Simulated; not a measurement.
**LuPO4 in the zircon structure**

The computed numbers are results of r²SCAN, scalar-relativistic (no spin polarisation) in a plane-wave PAW code at 500 eV, 4×4×4 k-mesh, Gaussian smearing of 0.05 eV; PAW files: the program's generated set soft_2.

```xyz
12
Lattice="-3.3981 3.3981 2.9773 3.3981 -3.3981 2.9773 3.3981 3.3981 -2.9773" Properties=species:S:1:pos:R:3 pbc="T T T"
P     0.0000    0.0000    2.9773
P     3.3981    0.0000    1.4887
Lu    0.0000    3.3981    1.4887
Lu    0.0000    0.0000    0.0000
O     3.3981    2.1977   -0.9650
O     3.3981    1.2004    2.4537
O     3.3981   -1.2004    2.4537
O     0.0000    1.2004    2.0123
O     1.2004    0.0000    3.9423
O     4.5984    0.0000    0.5237
O     2.1977    0.0000    0.5237
O     2.1977    3.3981    0.9650
```

The start was a prototype's sites filled with these elements; the Crystallography Open Database holds the compound in this structure.

The run above is the reference. The same cell was run again with other input settings; several of them aren't fit for production, so the rows show the settings' effect and aren't properties of the material.

```tsv
keys changed	outcome	ΔE (meV/atom)	P (GPa)	gap on the mesh (eV)	cell moment (μB)	largest force component (eV/Å)	SCF iterations	rough core-seconds	new warnings
none (reference)	converged	0.0	0.0	6.87	–	0.001	–	–	–
kpoints.mp_grid.grid: [4, 4, 4] → [2, 2, 2]; basis.ecutrho_ratio: 4 → 8	converged	1.6	0.0	6.87	–	0.007	8	12	–
basis.ecutwfc: 500 → "700 eV"	converged	-3.6	0.0	6.87	–	0.001	8	30	–
scf.convergence.dr2_threshold: 1e-08; scf.eigensolver.kind: "davidson"	converged	0.0	0.0	6.87	–	0.001	10	26	stress scf threshold loose
scf.n_extra_bands: 16	converged	0.0	0.0	6.87	–	0.001	8	24	–
```

These changes also left energy (to 0.1 meV/atom), pressure, gap, moment and forces as in the reference: scf.mixing.preconditioner: "kerker"; scf.occupations.width: 0.05 → null; scf.occupations.method: "gaussian" → "tetrahedron" | scf.lower_state_search: "off"; scf.convergence.dr2_threshold: 1e-08.

ΔE is the energy with the smearing extrapolated to zero. It is left out where the change alters the Hamiltonian or the spin treatment. The varied runs start from atomic densities (corrected by the program's trained start where that serves), with the default search for lower states unless a row changes it.

**Question.** What happens with these changes: crystal.symmetry: {"detect": false}; basis.xc_grid: 1; scf.convergence.dr2_threshold: 1e-08?

**Answer.** outcome converged, ΔE (meV/atom) -0.1, P (GPa) 0.0, gap on the mesh (eV) 6.87, largest force component (eV/Å) 0.003, SCF iterations 10, rough core-seconds 60, new warnings stress scf threshold loose.

**Question.** What happens with these changes: basis.ecutwfc: 500 → "600 eV"; total_charge: -1; hamiltonian.xc: "r2scan" → "rpbe"?

**Answer.** outcome converged, P (GPa) 11.1, gap on the mesh (eV) metal, largest force component (eV/Å) 0.355, SCF iterations 10, rough core-seconds 15.

1 further run (cut off, refused for memory, with changed atoms or starts, or in doubt) is left out.

Of the reference: Kohn–Sham gaps of semilocal functionals lie under measured ones, often by a third or more. No spin–orbit coupling, a notable omission for heavy elements.

Hardware used for the timed runs behind this: 4 threads of Arm Neoverse V2. The hosts were shared, and the program was a development build.
